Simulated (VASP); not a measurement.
# SrO in VASP: relaxation of the atoms with PBE

Aim: the relaxation of the atoms of SrO with PBE.

All numbers are computed with VASP 6.6.1; they aren't measurements. Logs are shortened: lines on timing, memory, paths and dates and some standing lists are left out, and cuts for length are marked.

## 1. The structure

The cell holds a slab with vacuum, 8 atoms: a = 3.679 Å, b = 3.679 Å, c = 21.804 Å, α = 90.00°, β = 90.00°, γ = 90.00°.

The cell was built by a generator and needn't be a form met in nature.

## 2. Relaxation of the atoms, PBE

INCAR reads:

```
SYSTEM = SrO
PREC = Accurate
ENCUT = 700
EDIFF = 1E-7
ISMEAR = 0
SIGMA = 0.03
LREAL = .FALSE.
LASPH = .TRUE.
NELM = 120
ALGO = Normal
ISIF = 2
LWAVE = .FALSE.
LCHARG = .FALSE.
LDIPOL = .TRUE.
IDIPOL = 3
DIPOL = 0.5 0.5 0.500
GGA = PE
IBRION = 2
NSW = 90
EDIFFG = -0.01
KPAR = 2
```

KPOINTS reads:

```
Automatic mesh
0
G
  7 7 1
  0 0 0
```

POSCAR reads:

```
SrO
1.0
    3.6788078900      0.0000000000      0.0000000000
    0.0000000000      3.6788078900      0.0000000000
    0.0000000000      0.0000000000     21.8039300000
Sr O
4 4
Direct
    0.0000000000      0.0000000000      0.3210430400
    0.5000000000      0.5000000000      0.4403476800
    1.0000000000      1.0000000000      0.5596523200
    0.5000000000      0.5000000000      0.6789569600
    0.5000000000      0.5000000000      0.3210430400
    0.0000000000      1.0000000000      0.4403476800
    0.5000000000      0.5000000000      0.5596523200
    0.0000000000      1.0000000000      0.6789569600
```

Potentials or basis: VASP PAW PBE potentials, release 64 (Sr_sv, O).

Command:

```bash
cat potpaw_PBE.64/Sr_sv/POTCAR potpaw_PBE.64/O/POTCAR > POTCAR
mpirun -np 2 vasp_std > vasp.out
```

OUTCAR:

```text
SYSTEM = SrO
   PREC = Accurate
   ENCUT = 700
   EDIFF = 1E-7
   ISMEAR = 0
   LREAL = .FALSE.
   LASPH = .TRUE.
   NELM = 120
   ISIF = 2
   GGA = PE
   IBRION = 2
   NSW = 90
   EDIFFG = -0.01

 ion  position               nearest neighbor table
   1  0.000  0.000  0.321-   5 2.60   5 2.60   5 2.60   5 2.60   6 2.60   2 3.68   2 3.68   2 3.68
                             2 3.68
   2  0.500  0.500  0.440-   6 2.60   6 2.60   6 2.60   6 2.60   7 2.60   5 2.60   3 3.68   3 3.68
                             3 3.68   3 3.68   1 3.68   1 3.68   1 3.68   1 3.68
   3  0.000  0.000  0.560-   7 2.60   7 2.60   7 2.60   7 2.60   6 2.60   8 2.60   2 3.68   2 3.68
                             2 3.68   2 3.68   4 3.68   4 3.68   4 3.68   4 3.68
   4  0.500  0.500  0.679-   8 2.60   8 2.60   8 2.60   8 2.60   7 2.60   3 3.68   3 3.68   3 3.68
                             3 3.68
   5  0.500  0.500  0.321-   1 2.60   1 2.60   1 2.60   1 2.60   2 2.60
   6  0.000  0.000  0.440-   2 2.60   2 2.60   2 2.60   2 2.60   3 2.60   1 2.60
   7  0.500  0.500  0.560-   3 2.60   3 2.60   3 2.60   3 2.60   2 2.60   4 2.60
   8  0.000  0.000  0.679-   4 2.60   4 2.60   4 2.60   4 2.60   3 2.60

  LATTYP: Found a simple tetragonal cell.
 ALAT       =     3.6788078900
 C/A-ratio  =     5.9269009560

  Lattice vectors:

 A1 = (   3.6788078900,   0.0000000000,   0.0000000000)
 A2 = (   0.0000000000,   3.6788078900,   0.0000000000)
 A3 = (   0.0000000000,   0.0000000000,  21.8039300000)

Analysis of symmetry for initial positions (statically):
=====================================================================
 Subroutine PRICEL returns:
 Original cell was already a primitive cell.

 Routine SETGRP: Setting up the symmetry group for a
 simple tetragonal supercell.

 Subroutine GETGRP returns: Found 16 space group operations
 (whereof  8 operations were pure point group operations)
 out of a pool of 16 trial point group operations.

The static configuration has the point symmetry C_4v.
 The point group associated with its full space group is D_4h.

Analysis of symmetry for dynamics (positions and initial velocities):
=====================================================================
 Subroutine PRICEL returns:
[... 156 lines left out ...]
  free energy    TOTEN  =       -47.34776870 eV

  energy without entropy =      -47.34776870  energy(sigma->0) =      -47.34776870

------------------------ aborting loop because EDIFF is reached ----------------------------------------

  FORCE on cell =-STRESS in cart. coord.  units (eV):
  Direction    XX          YY          ZZ          XY          YZ          ZX
  --------------------------------------------------------------------------------------
  -------------------------------------------------------------------------------------
  Total       -3.0517796     -3.0517796     -1.4782439      0.0000000      0.0000000      0.0000000
  in kB      -16.5697042    -16.5697042     -8.0261575      0.0000000      0.0000000      0.0000000
  external PRESSURE =     -13.7218553 kB  Pullay stress =       0.0000000 kB
[... 107 lines left out ...]
  FREE ENERGIE OF THE ION-ELECTRON SYSTEM (eV)
  ---------------------------------------------------
  free  energy   TOTEN  =       -47.3769578658 eV

  energy  without entropy=      -47.3769578658  energy(sigma->0) =      -47.37695787

[... ionic steps 4 to 8 ...]

--------------------------------------- Ionic step        9  -------------------------------------------

 number of electron      63.9999996 magnetization

------------------------ aborting loop because EDIFF is reached ----------------------------------------
[... 37 lines left out ...]
--------------------------------------- Ionic step       10  -------------------------------------------

 number of electron      63.9999995 magnetization

 dipolmoment           0.000000      0.000000     -0.000000 electrons x Angstroem

------------------------ aborting loop because EDIFF is reached ----------------------------------------

  FORCE on cell =-STRESS in cart. coord.  units (eV):
  Direction    XX          YY          ZZ          XY          YZ          ZX
  --------------------------------------------------------------------------------------
  -------------------------------------------------------------------------------------
  Total       -2.6410616     -2.6410616     -0.2197920      0.0000000     -0.0000000     -0.0000000
  in kB      -14.3397018    -14.3397018     -1.1933657      0.0000000     -0.0000000     -0.0000000
  external PRESSURE =      -9.9575897 kB  Pullay stress =       0.0000000 kB
[... 29 lines left out ...]
--------------------------------------- Ionic step       11  -------------------------------------------

 number of electron      63.9999994 magnetization

 dipolmoment           0.000000      0.000000      0.000000 electrons x Angstroem

 Free energy of the ion-electron system (eV)
  ---------------------------------------------------
  ext. energy  EPLUGINS =         0.00000000
  ---------------------------------------------------
  free energy    TOTEN  =       -47.38903164 eV

  energy without entropy =      -47.38903164  energy(sigma->0) =      -47.38903164

 E-fermi :  -0.8912     XC(G=0):  -5.3163

 val. band max:       -1.0647765049   @ k =   0.0000   0.0000   0.0000
 cond. band min:       1.3195518803   @ k =   0.0000   0.0000   0.0000
 fundamental gap:      2.3843283852
 Fermi energy:        -0.8911674370

 k-point     1 :       0.0000    0.0000    0.0000
  band No.  band energies     occupation
      1     -34.0488      2.00000
      2     -34.0481      2.00000
      3     -33.6342      2.00000
      4     -33.5597      2.00000
      5     -17.0661      2.00000
      6     -16.8990      2.00000
[... 399 lines left out ...]
     37       4.6582      0.00000
     38       4.9946      0.00000

------------------------ aborting loop because EDIFF is reached ----------------------------------------

 vacuum level on the upper side and lower side of the slab       (xc-potential included)        -0.005        -0.005

  FORCE on cell =-STRESS in cart. coord.  units (eV):
  Direction    XX          YY          ZZ          XY          YZ          ZX
  --------------------------------------------------------------------------------------
  -------------------------------------------------------------------------------------
  Total       -2.6335265     -2.6335265     -0.1920949      0.0000000      0.0000000      0.0000000
  in kB      -14.2987897    -14.2987897     -1.0429834      0.0000000      0.0000000      0.0000000
  external PRESSURE =      -9.8801876 kB  Pullay stress =       0.0000000 kB
[... 23 lines left out ...]
  FREE ENERGIE OF THE ION-ELECTRON SYSTEM (eV)
  ---------------------------------------------------
  free  energy   TOTEN  =       -47.3890316449 eV

  energy  without entropy=      -47.3890316449  energy(sigma->0) =      -47.38903164

 reached required accuracy - stopping structural energy minimisation

 vacuum level on the upper side and lower side of the slab         2.485         2.485
```

OSZICAR:

```text
N       E                     dE             d eps       ncg     rms          rms(c)
DAV:   1     0.674081319927E+03    0.67408E+03   -0.35359E+04   776   0.183E+03
DAV:   2     0.198220295613E+02   -0.65426E+03   -0.63629E+03  1048   0.415E+02
DAV:   3    -0.544652387081E+02   -0.74287E+02   -0.73815E+02  1058   0.125E+02
DAV:   4    -0.580822102999E+02   -0.36170E+01   -0.36074E+01  1088   0.300E+01
[... 188 lines left out ...]
DAV:   2    -0.473890432095E+02   -0.11759E-03   -0.13591E-03   864   0.183E-01    0.424E-02
DAV:   3    -0.473890343260E+02    0.88835E-05   -0.45263E-05  1210   0.326E-02    0.178E-02
DAV:   4    -0.473890315599E+02    0.27661E-05   -0.12570E-05   844   0.191E-02    0.598E-03
DAV:   5    -0.473890316089E+02   -0.49031E-07   -0.24595E-06   938   0.857E-03    0.250E-03
DAV:   6    -0.473890316449E+02   -0.35978E-07   -0.23084E-07   652   0.268E-03
  11 F= -.47389032E+02 E0= -.47389032E+02  d E =-.394991E-04
```

CONTCAR:

```text
SrO
   1.00000000000000
     3.6788078899999999    0.0000000000000000    0.0000000000000000
     0.0000000000000000    3.6788078899999999    0.0000000000000000
     0.0000000000000000    0.0000000000000000   21.8039300000000011
  Sr              O
     4     4
Direct
     0.0000000000000000    0.0000000000000000    0.3224137950997759
     0.5000000000000000    0.5000000000000000    0.4401690770020938
     0.0000000000000000    1.0000000000000000    0.5598309229979063
     0.5000000000000000    0.5000000000000000    0.6775862049002244
     0.5000000000000000    0.5000000000000000    0.3252049883026542
     0.0000000000000000    0.0000000000000000    0.4385748061640120
     0.5000000000000000    0.5000000000000000    0.5614251938359880
     0.0000000000000000    0.0000000000000000    0.6747950116973457

  0.00000000E+00  0.00000000E+00  0.00000000E+00
  0.00000000E+00  0.00000000E+00  0.00000000E+00
  0.00000000E+00  0.00000000E+00  0.00000000E+00
  0.00000000E+00  0.00000000E+00  0.00000000E+00
  0.00000000E+00  0.00000000E+00  0.00000000E+00
  0.00000000E+00  0.00000000E+00  0.00000000E+00
  0.00000000E+00  0.00000000E+00  0.00000000E+00
  0.00000000E+00  0.00000000E+00  0.00000000E+00
```

It took 13 min on 2 MPI ranks of Intel Xeon Platinum 8488C (Sapphire Rapids), shared host; peak memory 0.58 GiB.

Results:

```yaml
Free_energy: -47.3890 eV
Energy_gained_by_relaxing: 5.2 meV/atom
Ionic_steps: 11
Largest_force_after_relaxing: 0.005 eV/Å
Band_gap_on_the_k_mesh: 2.38 eV, direct
```

Forces on the atoms (eV/Å):
```
Sr   0.000  0.000  0.002
Sr   0.000  0.000 -0.005
Sr   0.000  0.000  0.005
Sr   0.000  0.000 -0.002
O    0.000  0.000  0.003
O    0.000  0.000 -0.001
O    0.000  0.000  0.001
O    0.000  0.000 -0.003
```

Step by step:
```csv
step,energy change (eV),largest force (eV/Å),pressure (GPa)
1,0.0000,0.3833,-1.37
2,-0.0168,0.2499,-1.36
3,-0.0292,0.1992,-1.33
4,-0.0366,0.1328,-1.25
5,-0.0384,0.0770,-1.19
6,-0.0394,0.0346,-1.14
7,-0.0396,0.0445,-1.11
8,-0.0402,0.0363,-1.09
9,-0.0412,0.0130,-1.02
10,-0.0412,0.0120,-1.00
11,-0.0413,0.0055,-0.99
```

Final structure:
```yaml
crystal:
  lattice:
    - [3.67881, 0.00000, 0.00000]
    - [0.00000, 3.67881, 0.00000]
    - [0.00000, 0.00000, 21.80393]
  atoms:
    - { symbol: Sr, position: [0.00000, 0.00000, 0.32241] }
    - { symbol: Sr, position: [0.50000, 0.50000, 0.44017] }
    - { symbol: Sr, position: [0.00000, 0.00000, 0.55983] }
    - { symbol: Sr, position: [0.50000, 0.50000, 0.67759] }
    - { symbol: O, position: [0.50000, 0.50000, 0.32521] }
    - { symbol: O, position: [0.00000, 0.00000, 0.43857] }
    - { symbol: O, position: [0.50000, 0.50000, 0.56143] }
    - { symbol: O, position: [0.00000, 0.00000, 0.67480] }
```

Levels at points of the mesh, in eV from the valence-band top:
```csv
k point,band 28,band 29,band 30,band 31,band 32,band 33,band 34,band 35,band 36,band 37
"(0.00, 0.00, 0.00)",-0.32,-0.02,-0.02,0.00,0.00,2.38,2.60,3.31,3.77,3.85
```
